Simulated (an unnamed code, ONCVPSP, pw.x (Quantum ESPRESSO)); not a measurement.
**From atom to crystal: ONCV potential for carbon**

```json
{
  "Element": "C",
  "Generator": "ONCVPSP 4.0.1.1 (patched build)",
  "Type": "optimised norm-conserving Vanderbilt (ONCV)",
  "Functional": "PBE",
  "Relativity": "scalar-relativistic",
  "Frozen core": "[He]",
  "Valence charge": "4",
  "Reference configuration": "2s1.5 2p2.5",
  "Partial waves": "2s: rc 0.95 bohr, ncon 3, nbas 7, qcut 7.1 1/bohr, 2 projectors, debl 2 Ha; 2p: rc 2.20 bohr, ncon 3, nbas 7, qcut 7 1/bohr, 2 projectors, debl 4 Ha; d scattering state at 0.24 Ha: rc 1.70 bohr, ncon 4, nbas 7, qcut 6 1/bohr, 2 projectors, debl 1.6 Ha",
  "Local potential": "polynomial inside 0.60 bohr (lpopt 4, dvloc0 3 Ha)",
  "Core correction": "Teter function, fcfact 5.5, rcfact 1.55"
}
```

Atomic tests: cutoffs needed: 20 Ha and 26 Ha (the cutoffs (Ha) at which the residual kinetic energy of the hardest occupied pseudo-wave falls to 1 and 0.1 mHa per electron); ghost test: no bound ghost flagged; no localised positive-energy state flagged; largest excitation error: +414 meV (all-electron minus pseudo) for 2s2 2p0, out of 4 test configurations.

Crystal test: bcc C in pw.x 7.5, no spin, 18³ k-points, Fermi–Dirac smearing 0.01 Ry, cutoffs 65/260 Ry. The reference is all-electron LAPW (unnamed code) with the same functional, mesh and smearing; V0 and B0 come from Birch–Murnaghan fits to the pressures at five volumes. Errors are pseudo minus all-electron; Δ is the rms difference of the E(V) curves that follow from these fits, minima aligned, over ±6 % about the mean V0. Mesh and smearing are coarse, so the numbers serve the comparison and aren't converged zero-temperature values; the lattice is a test structure that the element need not adopt.

All-electron: a0 = 2.375 Å (V0 = 6.70 Å³/atom), B0 = 182.8 GPa.

How far does the potential miss the all-electron equation of state?

mean pressure error (GPa): -0.63; a0 (Å): 2.373; a0 error (%): -0.08; B0 error (%): -2.9; Δ (meV/atom): 0.7. The largest radius (2.20 bohr) exceeds half the bond length (1.93 bohr), so the spheres overlap, which is one possible source of error among others.

```csv
V (Å³/atom),P all-electron (GPa),P pseudo (GPa)
6.226,15.56,14.48
6.390,9.46,8.65
6.554,4.10,3.51
6.718,-0.60,-1.01
6.882,-4.71,-4.96
```

At the middle volume, how do free energy and pressure move when the wave cutoff is lowered (ecutrho kept at four times it)?

```csv
cutoff (Ry),shift of F (meV/atom),shift of P (GPa)
29,+310.3,-24.87
39,+55.7,-6.88
52,+2.5,-0.63
```

Input at the middle volume:

```
&control
  calculation='scf', prefix='x', pseudo_dir='./', outdir='./tmp', tstress=.true., disk_io='low'
/
&system
  ibrav=0, nat=1, ntyp=1, ecutwfc=65, ecutrho=260, nbnd=9,
  occupations='smearing', smearing='fd', degauss=0.01
/
&electrons
  conv_thr=1e-09, mixing_beta=0.4, electron_maxstep=70
/
ATOMIC_SPECIES
C 1.0 C.UPF
CELL_PARAMETERS angstrom
  -1.17891406 1.17891406 1.17891406
  1.17891406 -1.17891406 1.17891406
  1.17891406 1.17891406 -1.17891406
ATOMIC_POSITIONS crystal
C 0.0000 0.0000 0.0000
K_POINTS automatic
18 18 18 0 0 0
```

```bash
pw.x < C.scf.in > C.scf.out
```

Lines of the output:

```
Message from routine setup:
     using ibrav=0 with symmetry is DISCOURAGED, use correct ibrav instead
     lattice parameter (alat)  =       3.8587  a.u.
     unit-cell volume          =      44.2286 (a.u.)^3
     number of electrons       =         4.00
     number of Kohn-Sham states=            9
     kinetic-energy cutoff     =      65.0000  Ry
     charge density cutoff     =     260.0000  Ry
     scf convergence threshold =      1.0E-09
     Exchange-correlation= PBE
     number of k points=   195  Fermi-Dirac smearing, width (Ry)=  0.0100
     iteration #  1     ecut=    65.00 Ry     beta= 0.40
     total energy              =     -11.85528469 Ry
     estimated scf accuracy    <       0.00091262 Ry
     iteration #  2     ecut=    65.00 Ry     beta= 0.40
     total energy              =     -11.85543783 Ry
     estimated scf accuracy    <       0.00032422 Ry
     iteration #  3     ecut=    65.00 Ry     beta= 0.40
     total energy              =     -11.85545559 Ry
     estimated scf accuracy    <       0.00000471 Ry
     iteration #  4     ecut=    65.00 Ry     beta= 0.40
     total energy              =     -11.85545593 Ry
     estimated scf accuracy    <       0.00000002 Ry
     iteration #  5     ecut=    65.00 Ry     beta= 0.40
     the Fermi energy is    12.0392 ev
!    total energy              =     -11.85545594 Ry
     estimated scf accuracy    <          2.7E-10 Ry
     smearing contrib. (-TS)   =      -0.00154639 Ry
     The total energy is F=E-TS. E is the sum of the following terms:
     one-electron contribution =       5.13673335 Ry
     hartree contribution      =       0.29535489 Ry
     xc contribution           =      -4.21770403 Ry
     ewald contribution        =     -13.06829376 Ry
     convergence has been achieved in   5 iterations
          total   stress  (Ry/bohr**3)                   (kbar)     P=       35.10
```

The run at the middle volume (195 k-points, 5 iterations) took about 3.5 s on one core of a shared host (Neoverse-V2, 192 threads, 1485 GiB, load 33).
